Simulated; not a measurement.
## Hf: energy above lowest point and pressure against volume per atom

All results are calculated (development build). Equation of state of a cubic crystal from periodic Kohn-Sham density functional theory without spin; pressure of the converged LAPW basis.

Cell of the first row (space group Fm-3m, No. 225):
```
CELL_PARAMETERS angstrom
0.00000 2.18140 2.18140
2.18140 0.00000 2.18140
2.18140 2.18140 0.00000
ATOMIC_POSITIONS crystal
Hf 0.00000 0.00000 0.00000
```

Settings of every row: formula Hf; structure type fcc; functional r2SCAN; spin treatment none; k mesh 13x13x13; occupation method fermi-dirac; occupation width 0.1 eV; datasets all-electron LAPW; dirac inner shells no; nucleus point.

Limits: a cubic model structure, not a phase known at ambient conditions; no spin-orbit coupling, which can matter with elements this heavy.

| row | volume per atom (Å³) | energy above lowest point (meV/atom) | pressure (GPa) |
| --- | --- | --- | --- |
| 1 | 20.761 | ? | ? |
| 2 | 21.438 | 14.35 | 5.161 |
| 3 | 22.115 | 0.18 | 1.631 |
| 4 | 22.792 | 0 | -1.482 |
| 5 | 23.469 | 12.2 | -4.24 |

Question: what energy above lowest point and pressure should row 1 give?

Worked fit of energy above lowest point. Take u = (V_r/V)^(2/3) − 1 with V_r = 22.453 Å³ an atom, which is twice the finite (Eulerian) strain; such expansions in the strain, on which the Birch-Murnaghan equation of state is built, carry the rest volume and the bulk modulus. The shown rows have u = 0.03132, 0.01016, -0.00994, -0.02907. Least squares give energy above lowest point = −1.548 − 0.3 × u + 16234.7 × u² meV/atom; a straight line predicts inner rows, each left out in turn, worse (root mean square 9.4 against 0.13 meV/atom). The rows lie off it by -0.02, 0.06, -0.06, 0.02 (root mean square 0.045 meV/atom). The withheld row has u = 0.05362, so the fit gives −1.548 − 0.3 × (0.05362) + 16234.7 × (0.05362)² = 45.11 meV/atom.

The calculation gave 44.48 meV/atom. The fit lies 0.63 meV/atom (1.4 % of the value, 1.4 % of the column's range) above it; its largest miss of a shown row is 0.06 meV/atom. This row lies beyond the range of the fit.

Worked fit of pressure. Take u = (V_r/V)^(2/3) − 1 with V_r = 22.453 Å³ an atom, which is twice the finite (Eulerian) strain; such expansions in the strain, on which the Birch-Murnaghan equation of state is built, carry the rest volume and the bulk modulus. The shown rows have u = 0.03132, 0.01016, -0.00994, -0.02907. Least squares give pressure = 0.0289 + 155.015 × u + 281.73 × u² GPa; a straight line predicts inner rows, each left out in turn, worse (root mean square 0.16 against 0.0045 GPa). The rows lie off it by 0.001, -0.002, 0.002, -0.001. The pressure vanishes at u = -0.0002, or V = 22.46 Å³ an atom, and there the bulk modulus at fixed shape and fractions is B = −V dP/dV = (2/3)(1 + u) dP/du = 103 GPa. The withheld row has u = 0.05362, so the fit gives 0.0289 + 155.015 × (0.05362) + 281.73 × (0.05362)² = 9.151 GPa.

The calculation gave 9.19 GPa. The fit lies 0.039 GPa (0.29 % of the column's range) below it; its largest miss of a shown row is 0.002 GPa. This row lies beyond the range of the fit.
